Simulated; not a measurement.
All numbers below come from DFT PBE, scalar-relativistic, plane waves, PAW. All cells share a 420 eV cutoff and Γ-centred k meshes spaced about 0.3 Å⁻¹ or finer (0.25 for metals, 2π included). No spin polarisation.

Relaxed structures of ZnSn2N, with energies over the first row. Coordination counts Sn or Zn atoms around N (for each partner element, those within 1.25 times its shortest distance or 1.15 times the sum of covalent radii, where it is the nearest in units of that sum or under 1.3).

```tsv
#	form	sites	V (Å³/atom)	coordination	ΔE (meV/atom)
1	P1	Zn 1a; Sn 1a, 1a; N 1a	21.6	N 4	0
2	Pmm2	Zn 1c; Sn 1a, 1b; N 1d	21.4	N 4	24
3	P-4m2	Zn 1c; Sn 2g; N 1a	21.7	N 4	73
4	R-3m	Zn 3b; Sn 6c; N 3a	18.8	N 6	167
5	MAX phase (211) type, P6_3/mmc	Zn 2d; Sn 4f; N 2a	18.9	N 6	176
```

A further structure, relaxed alike:

```
Zn Sn N
1.0
     1.66473    0.96113    8.62311
    -1.66473    0.96113    8.62311
     0.00000   -1.92226    8.62311
Zn Sn N
1 2 1
Direct
  0.52240 0.52240 0.52240
  0.09212 0.09212 0.09212
  0.63130 0.63130 0.63130
  0.00418 0.00418 0.00418
```

Task: Where does it fall in the ranking, and at what energy?

Result: It falls between rows 2 and 3, 48 meV/atom above row 1, with space group R3m (No. 160) and 20.7 Å³/atom. Counting Sn or Zn atoms around N, this cell and row 1 both have N 4. Around Zn lie 1 Sn at 2.82 Å, 3 Sn at 3.16 Å and 6 Zn at 3.33 Å; around Sn on its first site lie 1 N at 2.27 Å, 3 Zn at 3.16 Å and 6 Sn at 3.33 Å; around Sn on its second site lie 3 N at 2.18 Å and 1 Zn at 2.82 Å; N has 4 Sn at 2.18–2.27 Å.

Even the lowest cell shown lies +0.22 eV/atom against the elements' standard structures at this level. For metals, differences of a few meV/atom aren't resolved. In P1, Pmm2, R3m, P-4m2, R-3m an odd number of electrons in the primitive cell allows no gap without spin; a larger cell or a magnetic state could open one. With atoms moved at random, row 1 came back. Row 2, row 3, row 4, row 5 and the further cell had no clear such test and can be saddle points. Some types were kept out of the candidates beforehand, so the set may lack a known form.

Wall times, where recorded: PBE cell relaxation (5 runs, 4 to 8 atoms), 82 s to 5.2 min each on one thread of Intel Xeon Platinum 8375C (Ice Lake); PBE phonon run, 17 min on 3 threads of Intel Xeon Platinum 8488C (Sapphire Rapids). Launch command of the longest: `dft run input.yaml --threads 3 --pin off --max-ram 7680MiB --backend cpu --events-out ev --progress --plain --runs-dir out`. The times give a sense of scale, and aren't a controlled comparison. The hosts were shared, so the times are rough. The program was a development build.
